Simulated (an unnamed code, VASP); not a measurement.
**Two plane-wave programs on SiS2**

```
CELL_PARAMETERS angstrom
3.28114 0.00000 0.00000
-1.64057 2.84155 0.00000
0.00000 0.00000 5.89254
ATOMIC_POSITIONS crystal
Si 0.00000 0.00000 0.00000
S 0.33333 0.66667 0.22289
S 0.66667 0.33333 0.77711
```

Alike in both runs: task single point; functional LDA; k mesh 12 × 12 × 4; no spin polarisation.

```csv
,VASP,unnamed code
version,VASP 6.6.1,unnamed code
potentials or method,"VASP PAW LDA potentials, release 64 (Si, S)","plane waves, PAW"
plane-wave cutoff (eV),520,420
occupations,"gaussian, width 0.01 eV",fixed
valence electrons in the cell,16,16
```

```csv
,VASP,unnamed code,unnamed code less VASP
gap on the k mesh at the Fermi level (eV),1.25,1.24,-0.007
```

A k mesh can miss the band edges. As with any semilocal functional, this LDA gap is likely too small.

Time and hardware:

|  | VASP | unnamed code |
| --- | --- | --- |
| wall time | not given | 9.5 s |
| run on | 1 core | 4 threads |
| processor | AMD EPYC 7R43 (Zen 3) | Arm Neoverse V1 |
| launch command | `mpirun -np 1 vasp_std > vasp.out` | `dft run input.yaml --threads 4 --pin off --max-ram 3686MiB --backend cpu --events-out ev --progress --plain --runs-dir out` |

Each run was timed once on a shared host, so it is rough. A run may also have computed things that aren't shown. The unnamed code was a development build.
